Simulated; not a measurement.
The calculation used DFT PBE, scalar-relativistic, plane waves, PAW. All cells share a 420 eV cutoff and Γ-centred k meshes spaced about 0.3 Å⁻¹ or finer (0.25 for metals, 2π included). No spin polarisation in the final relaxations.

These are static total energies at zero pressure. All come from trial cells, and lower structures may exist.

Problem. Order these relaxed structures of ZrInTe3 by energy, lowest first, with the energy over the lowest of them.
A.

```
Zr In Te
1.0
     2.09772    1.21112   11.26148
    -2.09772    1.21112   11.26148
     0.00000   -2.42224   11.26148
Zr In Te
1 1 3
Cartesian
  0.0000 0.0000 20.6492
  0.0000 0.0000 2.7577
  0.0000 0.0000 26.7616
  0.0000 0.0000 33.6198
  0.0000 0.0000 7.7336
```

B.

```
Zr In Te
1.0
     7.61312    0.00000    0.00000
     0.00000    7.61312    0.00000
     0.00000    0.00000    5.74726
Zr In Te
2 2 6
Direct
  0.50000 0.50000 0.00000
  0.00000 0.00000 0.00000
  0.50000 0.00000 0.50000
  0.00000 0.50000 0.50000
  0.50000 0.50000 0.50000
  0.00000 0.00000 0.50000
  0.84125 0.65875 0.00000
  0.15875 0.34125 0.00000
  0.65875 0.15875 0.00000
  0.34125 0.84125 0.00000
```

C.

```
Zr In Te
1.0
     3.74010    2.15935    7.09162
    -3.74010    2.15935    7.09162
     0.00000   -4.31870    7.09162
Zr In Te
2 2 6
Direct
  0.66523 0.66523 0.66523
  0.33477 0.33477 0.33477
  0.06659 0.06659 0.06659
  0.93341 0.93341 0.93341
  0.46675 0.70466 0.08249
  0.08249 0.46675 0.70466
  0.70466 0.08249 0.46675
  0.91751 0.53325 0.29534
  0.53325 0.29534 0.91751
  0.29534 0.91751 0.53325
```

D.

```
Zr In Te
1.0
     7.58901    0.00000    0.00000
    -3.79450    6.57227    0.00000
     0.00000    0.00000    6.82536
Zr In Te
2 2 6
Cartesian
  0.0000 0.0000 3.4127
  0.0000 0.0000 0.0000
  0.0000 4.3815 5.1190
  3.7945 2.1908 1.7063
  0.0000 2.3421 1.7063
  -1.7662 5.4012 1.7063
  1.7662 5.4012 1.7063
  5.5607 1.1711 5.1190
  3.7945 4.2301 5.1190
  2.0283 1.1711 5.1190
```

Solution. A (0 meV/atom), C (12 meV/atom), D (117 meV/atom), B (130 meV/atom). Forms: A R3m; C R-3; D hexagonal perovskite (2H) type, P6_3/mmc; B P4/mbm. Counting Te atoms around In and Zr (those within 1.25 times the shortest such distance or 1.15 times the sum of covalent radii, 1.27 where that leaves under three; a plus sign parts nearer from farther groups; the shortest distance is added where it exceeds 1.18 times the sum of covalent radii): A has Zr 6, In 4; C has Zr 6, In 3; D has Zr 6, In 12 from 3.8 Å; B has Zr 6, In 4+4 from 3.3 Å.

The k mesh leaves some 4 meV/atom of noise in the energy of each metallic cell. No dispersion correction is applied, so the spacing and binding between layers, chains or molecules are poorly described (R3m, R-3), and this can change margins and order among such cells. Spin–orbit coupling, which can matter for Te, is left out. With atoms moved at random, R3m and R-3 came back. Without a clear test, and held by symmetry: P6_3/mmc and P4/mbm. Some candidate types were left out of the draw beforehand, so a known form may be missing.

Run times: 8 of the runs behind this (PBE cell relaxation; inputs of 5 to 10 atoms) took 28 s to 5.6 min of wall time each (median 58 s), on one thread of AMD EPYC 9R45 (Zen 5). Launch command: `dft run input.yaml --threads 1 --pin off --max-ram 2560MiB --backend cpu --events-out ev --progress --plain --runs-dir out`. The hosts were shared, and the program was a development build.
